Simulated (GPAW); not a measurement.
Runs of GPAW 26.7.0 on ZrB. It takes space group Pmm2 (No. 25, orthorhombic). Conventional cell: a = 3.306 Å, b = 3.355 Å, c = 2.943 Å, α = 90.00°, β = 90.00°, γ = 90.00°. Zr (site symmetry mm2) is surrounded by 8 B at 2.60 to 2.99 Å and 2 Zr at 2.94 Å. B (site symmetry mm2) has 8 Zr at 2.60 to 2.99 Å and 2 B at 2.94 Å as nearest neighbours. The cell was built by a generator and needn't be a form met in nature.

```tsv
level	potentials or basis	k mesh	band points	older calculator (legacy_gpaw)	eigensolver	pressure (GPa)	largest force (eV/Å)
LDA	the program's PAW data sets (release 1.2.1) made for this functional, pw	8 × 8 × 9	80	-	-	-22.7	0.11
optB88-vdW	GPAW PAW data sets (gpaw-data 1.2.1), pw	7 × 7 × 8	100	yes	-	-	(a)
PW91	PAW data sets generated in the run's folder for this functional, pw	7 × 7 × 8	100	-	-	-16.5	0.14
BLYP	PAW data sets generated in the run's folder for this functional, pw	7 × 7 × 8	100	-	davidson	(b)	-
SCAN	GPAW PAW data sets (gpaw-data 1.2.1), pw	7 × 7 × 8	100	-	-	-16.9	0.11
```

Alike in all rows: task band structure; no spin polarisation; cell as given; cutoff (eV) 800; smearing fermi-dirac 0.05 eV.

Problem. Fill in the values left out.

Solution. (a) 0.12; (b) -11.9.

Caveats: the PAW data sets were made with another functional, which shifts forces and pressure a little (some runs).

Runs at the PBE level aren't shown here.

Wall time of the runs with 2 atoms in the input: optB88-vdW band structure, 73 s; BLYP band structure, 77 s; PW91 band structure, 78 s; LDA band structure, 84 s; SCAN band structure, 4 min. They ran on one thread of Arm Neoverse V1. This isn't a like-for-like benchmark. The hosts were shared with other jobs, which can slow a run.
